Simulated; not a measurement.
# 4 guesses for Cr2B3 and where they end

Computed with an electronic-structure code, DFT PBE, scalar-relativistic, plane waves, PAW. Settings: cutoff 420 eV, Γ-centred meshes spaced at most about 0.3 Å⁻¹, and about 0.25 Å⁻¹ or finer for metals (2π included), Gaussian smearing. Collinear spin in cells that started with moments and kept them past the coarse steps, no spin elsewhere.

Each guess was relaxed in cell and atoms at zero pressure, within the symmetry of its start. All energies are static (0 K, no zero-point motion). Coordination counts B atoms around Cr (those within 1.25 times the shortest such distance or 1.15 times the sum of covalent radii, 1.27 where that leaves under three; a plus sign parts nearer from farther groups; the shortest distance is added where it exceeds 1.18 times the sum of covalent radii; a slash parts the counts of unlike sites).

```
guess    made from  start group  V start (Å³/atom)  end group  V end (Å³/atom)  coordination at the end  gap on mesh (eV)  largest moment (μB)  E over the lowest end (meV/atom)
    1  random cell       P4/mmm                8.9          ?                ?                        ?                 ?                    ?                                 ?
    2   Ag2O3 type        Pn-3m                8.1      Pn-3m             10.5                     Cr 6                 0                  0.8                               645
    3   Ce2O3 type        P-3m1                8.0      P-3m1              8.8                   Cr 5+3                 0                    -                                 0
    4   Tl2F3 type        Pm-3m                9.3      Pm-3m             11.0       Cr 6/12 from 2.7 Å                 0                  3.3                               749
```

Guess 1 as it starts:

```
CELL_PARAMETERS angstrom
3.07233 0.00000 0.00000
0.00000 3.07233 0.00000
0.00000 0.00000 4.73184
ATOMIC_POSITIONS crystal
Cr 0.00000 0.00000 0.50000
Cr 0.50000 0.50000 0.50000
B 0.50000 0.50000 0.00000
B 0.00000 0.00000 0.80048
B 0.00000 0.00000 0.19952
```

Question: Predict the end of this guess and its energy over the lowest end.

Answer: It ends in space group P4/mmm (No. 123), with a = 3.069 Å, c = 5.533 Å, 10.4 Å³/atom and no gap, without spin. It lies 1.18 eV/atom over the lowest end, above guess 4 and so the highest of the set. Counting B atoms around Cr, this end has Cr 2/10 from 2.8 Å and the lowest (guess 3) has Cr 5+3. This end holds B–B pairs (shortest 1.57 Å); in the lowest (guess 3) the shortest B–B distance is 2.31 Å.

```
Cr B
1.0
     3.06901    0.00000    0.00000
     0.00000    3.06901    0.00000
     0.00000    0.00000    5.53283
Cr B
2 3
Direct
  0.00000 0.00000 0.50000
  0.50000 0.50000 0.50000
  0.50000 0.50000 0.00000
  0.00000 0.00000 0.85779
  0.00000 0.00000 0.14221
```

Formation energies are uncorrected and refer to the elements' standard structures at the same level.

Question: Is the lowest end bound against the elements?

Answer: No: its formation energy is +0.28 eV/atom. It can't be a ground state, since the elements alone are lower.

The magnetic state reached may not be the lowest. Trial moments died out on the coarse mesh in P-3m1 and P4/mmm; another magnetic start might hold. Cells relaxed within their symmetry can be saddle points. The part of the Crystallography Open Database at hand lists Cr2B3 in space group No. 63, which no cell shown has. Some types were kept out of the candidates beforehand, so the set may lack a known form.

Wall time of the runs, where recorded: PBE single point (2 runs, 5 atoms), 13 to 22 s each; PBE cell relaxation (4 runs, 5 to 10 atoms), 89 s to 4.6 min each. They ran on one thread of Intel Xeon at 2.5 GHz (Skylake/Cascade Lake). Launch command: `dft run input.yaml --threads 1 --pin off --max-ram 2560MiB --backend cpu --events-out ev --progress --plain --runs-dir out`. The times give a sense of scale, and aren't a controlled comparison. The hosts were shared, and the program was a development build.
